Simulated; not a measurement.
**Which arrangement of a defect in cubic perovskite LaGaO3 is lowest?**

Calculated with an electronic-structure code (density functional theory, PAW, plane waves); no spin–orbit coupling unless a column names it. Supercell La8Ga8O24Mg, charge 0, a = 7.729 Å, b = 7.729 Å, c = 7.729 Å, α = 90.00°, β = 90.00°, γ = 90.00°, the single k point (¼, ¼, ¼). All starts hold the same atoms, so total energies compare directly. Each was relaxed with PBEsol in a fixed cell; other functionals are single points on PBEsol atoms.

Starts (places in fractions of the cell):
- start 1: an added Mg started as a split pair with a Ga atom at (0.250, 0.250, 0.250)
- start 2: Mg started on a Ga site and Ga started in the widest void, 2.73 Å apart at the start at (0.250, 0.250, 0.250; 0.000, 0.250, 0.000)
- start 3: Mg started midway between two neighbours at (0.375, 0.375, 0.500)
- start 4: Mg started on an O site and O started in the widest void, 1.93 Å apart at the start at (0.250, 0.250, 0.500; 0.000, 0.250, 0.500)

Problem. Which start is likely to end lowest, and by about how much?

Solution. PBEsol: start 2, by 0.12 eV over the next; HSE06: start 2, by 0.11 eV over the next of those run.

| start | PBEsol energy above the lowest (eV) | HSE06 energy above the lowest (eV) | moment (μB, PBEsol) | nearest atoms at the end (Å) |
| --- | --- | --- | --- | --- |
| start 1 | 0.12 | 0.11 | 0 (no spin) | O 1.91, O 1.91, O 1.95, O 2.12 |
| start 2 | 0.00 | 0.00 | 0 (no spin) | O 1.90, O 1.91, O 1.95, O 2.12 |
| start 3 | 2.34 | – | 0 (no spin) | O 1.87, O 2.02, O 2.02, O 2.35 |
| start 4 | 1.62 | 1.61 | 0 (no spin) | O 1.85, O 1.97, O 2.01, O 2.16 |

The functionals agree on the lowest. By HSE06 the Boltzmann weight of the second against the lowest is about 0.3 at 1000 K, before site counts and vibrations.

Nearest atoms count from the first placed atom, else from the first vacant site. Each end is a point of small forces, not tested as a minimum, and a lower structure may exist that no start reached. The ideal cubic host may itself distort, and open points of one kind can be equal by symmetry.

Wall time of the runs with 41 atoms in the input: PBEsol relaxation (4 runs), 35 to 70 s each; HSE06 single point (3 runs), 55 to 93 s each. They ran on 8 threads of various Intel Xeon processors. Launch command: `dft run in.yaml --threads 8 --pin off --max-ram 13300MiB --runs-dir r --events-out ev --progress --plain`. The times give a sense of scale, and aren't a controlled comparison. The machines were shared, so the times are rough. The program was a development build.
